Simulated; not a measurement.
A run of the program:

The input input.yaml:

```yaml
crystal:
  lattice:
    - [2.28523, -2.75952, 0.0]
    - [2.28523, 2.75952, 0.0]
    - [0.0, 0.0, 3.61376]
  atoms:
    - { symbol: Sn, position: [0.0, 0.0, 0.0] }
    - { symbol: S, position: [0.5, 0.5, 0.5] }
hamiltonian:
  xc: { exchange: pbe, correlation: pbe, exx: { coeff: 0.05, omega: 0.2 } }
  pseudopotentials: { kind: paw }
kpoints:
  mp_grid: { grid: [4, 4, 4] }
scf:
  occupations: { method: fermi_dirac, width: 0.05 }
output:
  forces: true
  stress: true
  eigenvalues: true
  write_density: true
  write_potential: true
  elf: true
  volumetric_format: npy
```

Potentials or basis: built-in PAW.

Launch:

```sh
$ dft run input.yaml --threads 2 --pin off --max-ram 5632MiB --backend cpu --events-out ev --progress --plain --runs-dir out
```

Hardware: 2 threads of Intel(R) Xeon(R) Platinum 8259CL CPU @ 2.50GHz (Skylake/Cascade Lake), with other jobs on the host.

Q: Estimate the wall time of this run.

A: It took 19 s on 2 threads of Intel(R) Xeon(R) Platinum 8259CL CPU @ 2.50GHz (Skylake/Cascade Lake), on a shared host, peak memory 0.82 GiB. Counts: scf iterations 12, plane waves 895, k points 21, bands 14.
